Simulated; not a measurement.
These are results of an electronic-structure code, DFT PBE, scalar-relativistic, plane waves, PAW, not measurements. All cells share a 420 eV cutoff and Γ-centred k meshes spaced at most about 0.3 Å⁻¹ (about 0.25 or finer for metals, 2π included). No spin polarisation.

These are static total energies at zero pressure.

Question: Order these relaxed structures of Si₅PdW by energy, lowest first, with the energy over the lowest of them.
A. Space group P4/mmm (No. 123), tetragonal, a = 4.406 Å, c = 5.686 Å. Si on a site of symmetry 2mm has 2 W at 2.56 Å, 3 Si at 2.60–2.69 Å, 2 Pd at 2.69 Å and 5 Si at 3.08–3.12 Å; Si on a site of symmetry 4/mmm has 8 Si at 2.69 Å and 4 Pd at 3.12 Å; around Pd lie 8 Si at 2.69 Å, 2 W at 2.84 Å and 4 Si at 3.12 Å; around W lie 8 Si at 2.56 Å and 2 Pd at 2.84 Å.
B. Space group Cmmm (No. 65), orthorhombic, a = 11.043 Å, b = 12.475 Å, c = 3.075 Å. Si on a site of symmetry mmm has 4 Pd at 2.54 Å, 4 Si at 2.59 Å and 2 Si at 3.08 Å; Si on a site of symmetry m has 3 Si at 2.43–2.56 Å, 2 W at 2.62 Å, 2 Pd at 2.63 Å and 3 Si at 3.01–3.08 Å; around Pd lie 6 Si at 2.54–2.63 Å, 4 Si at 2.86 Å and 2 Pd at 3.08 Å; W is surrounded by 10 Si at 2.60–2.73 Å and 2 W at 3.08 Å; 2 more sites not described.

Answer: B (0 meV/atom), A (153 meV/atom). Counting Si atoms around Pd and W (those within 1.25 times the shortest such distance or 1.15 times the sum of covalent radii; a plus sign parts nearer from farther groups): B has Pd 10, W 10; A has Pd 8+4, W 8. B holds Si–Si nets (shortest 2.43 Å); in A the shortest Si–Si distance is 2.60 Å, near bonding range too. Both come from invented guesses. Even the lowest of the cells shown lies +0.12 eV/atom against the elements.

Spin–orbit coupling, which can matter for W, is left out. Cells relaxed within their symmetry can be saddle points. Some types were kept out of the candidates beforehand, so the set may lack a known form.
